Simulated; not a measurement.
# What a trial cell of BiSe relaxes into

Level of theory: DFT PBE, scalar-relativistic, plane waves, PAW. Cutoff 420 eV, Γ-centred k mesh, Gaussian smearing, no spin polarisation in the final step.

This is the end of a relaxation of cell and atoms.

```
CELL_PARAMETERS angstrom
0.00000 3.73879 3.73879
3.73879 0.00000 3.73879
3.73879 3.73879 0.00000
ATOMIC_POSITIONS crystal
Bi 0.50000 0.50000 0.50000
Bi 0.75000 0.75000 0.75000
Se 0.00000 0.00000 0.00000
Se 0.25000 0.25000 0.25000
```

Energies over the elements count from the elements' standard structures at the same level, with no empirical corrections.

(1) What space group does it have?

(2) What is its formation energy per atom?

(3) Is it a metal?

## Answers

(1) Fd-3m (No. 227). Conventional cell: a = 7.478 Å. Around Bi lie 4 Bi at 3.24 Å, 4 Se at 3.24 Å and 6 Se at 3.74 Å; around Se lie 4 Bi at 3.24 Å, 4 Se at 3.24 Å and 6 Bi at 3.74 Å.

(2) 0.21 eV/atom.

(3) Yes, bands cross the Fermi level on the 12×12×12 mesh.

The final run used a 12×12×12 mesh on its 4-atom cell and 0.10 eV smearing. For metals, differences of a few meV/atom aren't resolved. Spin–orbit coupling is left out. The cell came from a trial start, so BiSe may not exist in this structure.

Cost: 3 runs of about 0.66 core-minutes in all, on Intel Xeon 6975P-C (Granite Rapids) (shared hosts).